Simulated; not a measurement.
# Kick test of a cell of AlGaN2

The cell was found from a proposed guess, not taken from experiment.

All numbers below come from DFT PBE, scalar-relativistic, plane waves, PAW. Plane waves to 420 eV, a k mesh through Γ of 4×4×6 on the computed 16-atom cell and Gaussian smearing (0.02 eV); no spin polarisation.

The cell below (16 atoms, space group Pna2_1 (No. 33)) is relaxed within its symmetry.

```
CELL_PARAMETERS angstrom
5.49463 0.00000 0.00000
0.00000 6.33993 0.00000
0.00000 0.00000 5.14152
ATOMIC_POSITIONS crystal
Al 0.08214 0.12512 0.00072
Al 0.58214 0.37488 0.00072
Al 0.41786 0.62512 0.50072
Al 0.91786 0.87488 0.50072
Ga 0.08491 0.62477 0.00107
Ga 0.91509 0.37523 0.50107
Ga 0.41509 0.12477 0.50107
Ga 0.58491 0.87523 0.00107
N 0.41130 0.13101 0.88628
N 0.92219 0.88088 0.87193
N 0.91130 0.36899 0.88628
N 0.42219 0.61912 0.87193
N 0.08870 0.63101 0.38628
N 0.57781 0.38088 0.37193
N 0.58870 0.86899 0.38628
N 0.07781 0.11912 0.37193
```

For the test it was strained at random (σ = 1.5 % a component), the atoms were moved at random (σ = 0.10 Å), and all was relaxed again on a coarse 4×4×2 mesh (in the run’s order of axes) with 0.10 eV smearing, with no symmetry imposed.

Question: Does it come back?

Answer: It returns, within 1 meV/atom of the unmoved cell on that mesh and with the same symmetry when read at 0.1 Å. No instability shows in this cell; modes of other wave vectors, which need another repeat, aren't tested.

Wall-clock times with 16 atoms in the input, where recorded: PBE single point, 26 s; PBE cell relaxation (2 runs), 4.4 to 5.3 min each. They ran on one thread of Intel Xeon at 2.5 GHz (Skylake/Cascade Lake). The times give a sense of scale, and aren't a controlled comparison. The hosts were shared, so the times are rough. The program was a development build.
